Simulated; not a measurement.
A generator proposed this cell of BaSi2O4.

```cif
data_structure
_symmetry_space_group_name_H-M 'P4/mmm'
_symmetry_Int_Tables_number 123
_cell_length_a 2.7042
_cell_length_b 2.7042
_cell_length_c 12.9238
_cell_angle_alpha 90.000
_cell_angle_beta 90.000
_cell_angle_gamma 90.000
_cell_volume 94.50
loop_
_atom_site_label
_atom_site_type_symbol
_atom_site_symmetry_multiplicity
_atom_site_Wyckoff_symbol
_atom_site_fract_x
_atom_site_fract_y
_atom_site_fract_z
_atom_site_occupancy
Ba1 Ba 1 c 0.50000 0.50000 0.00000 1
Si1 Si 2 g 0.00000 0.00000 0.73939 1
O1 O 2 g 0.00000 0.00000 0.87780 1
O2 O 2 g 0.00000 0.00000 0.60098 1
```

These are results of an electronic-structure code, DFT PBE+D3(BJ), scalar-relativistic, plane waves, PAW, not measurements. Cutoff 420 eV; k points 6×6×2 on the computed 7-atom cell (Γ-centred); Gaussian smearing, width 0.10 eV; no spin polarisation.

Formation energies are uncorrected and refer to the elements' standard structures at the same level (O₂ as a molecule).

Problem. Estimate its pressure, forces and energy as it stands.

Solution. The pressure is 12.1 GPa (the mean over three directions, positive in compression), the largest force is 3.65 eV/Å, and the energy is −0.42 eV/atom against the elements. The shortest distance is 1.79 Å.

Problem. How much does it gain on relaxing, and where does it end?

Solution. Relaxing gains about 0.95 eV/atom (the start's value is from the coarse mesh, so the gain is rough) in 25 ionic steps and ends at −1.36 eV/atom on the finer mesh. The symmetry stays P4/mmm (No. 123). The volume per atom grows by 61.5 %, from 13.5 to 21.8 Å³. The shortest distance goes from 1.79 Å (Si–O) to 1.52 Å (Si–O). The ratio c/a of the conventional cell changes by a factor of 0.71. Conventional cell: a = 3.555 Å, c = 12.076 Å. Ba is surrounded by 8 O at 2.87 Å; Si has 1 O at 1.52 Å and 1 O at 1.64 Å; around O on its first site lie 1 Si at 1.64 Å, 1 O at 2.78 Å and 4 Ba at 2.87 Å; 1 more site not described.

The last run used a 10×10×4 mesh (in the run's order of axes) for its 7-atom cell and Gaussian smearing of 0.10 eV. The relaxation can't lower the symmetry of the start. A structure relaxed within its symmetry needn't be a true minimum.

Wall time of the runs with 7 atoms in the input, where recorded: PBE+D3(BJ) single point, 12 s; PBE+D3(BJ) cell relaxation (2 runs), 79 to 96 s each. They ran on one thread of Intel Xeon Platinum 8259CL (Skylake/Cascade Lake). Launch command: `dft run input.yaml --threads 1 --pin off --max-ram 2048MiB --backend cpu --events-out ev --progress --plain --runs-dir out`. The times give a sense of scale, and aren't a controlled comparison. The hosts were shared, so the times are rough. The program was a development build.
